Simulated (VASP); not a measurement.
Runs of VASP 6.6.1 on Ge48PH19. The cell holds a slab with vacuum, 68 atoms: a = 11.316 Å, b = 11.316 Å, c = 23.742 Å, α = 90.00°, β = 90.00°, γ = 90.00°. The cell was built by a generator and needn't be a form met in nature.

```tsv
level	potentials or basis	gap on the mesh (eV)	largest force (eV/Å)
RPBE+D3(BJ)	VASP PAW PBE potentials, release 64 (Ge_d, H, P)	0.47	0.50
rev-vdW-DF2	VASP PAW PBE potentials, release 64 (Ge_d, H, P)	(c)	(b)
LDA	VASP PAW LDA potentials, release 64 (Ge_d, H, P)	0.37	0.49
PBEsol	VASP PAW PBE potentials, release 64 (Ge_d, H, P)	0.40	0.29
optB86b-vdW	VASP PAW PBE potentials, release 64 (Ge_d, H, P)	0.41	0.23
PBE	VASP PAW PBE potentials, release 64 (Ge_d, H, P)	(a)	0.27
RPBE	VASP PAW PBE potentials, release 64 (Ge_d, H, P)	0.47	0.36
```

Alike in all rows: task single point; no spin polarisation; cell as given; k mesh 1 × 1 × 1; cutoff (eV) 400; smearing gaussian 0.05 eV.

Estimate the missing entries.

(a) 0.43; (b) 0.24; (c) 0.39.

Caveats: the PAW data sets were made with another functional, which shifts forces and pressure a little (some runs).

A k mesh can miss the band edges, and the runs leave out spin-orbit coupling on Ge.

Not every run made on this cell is shown here.

Wall times with 68 atoms in the input: LDA single point, 2.5 min; PBEsol single point, 2.6 min; RPBE single point, 2.9 min; PBE single point, 2.9 min; RPBE+D3(BJ) single point, 2.9 min; rev-vdW-DF2 single point, 6.7 min; optB86b-vdW single point, 7.5 min. They ran on 8 MPI ranks of AMD EPYC 9R45 (Zen 5). Each time covers all that its run computed. The hosts were shared, so the times are rough.
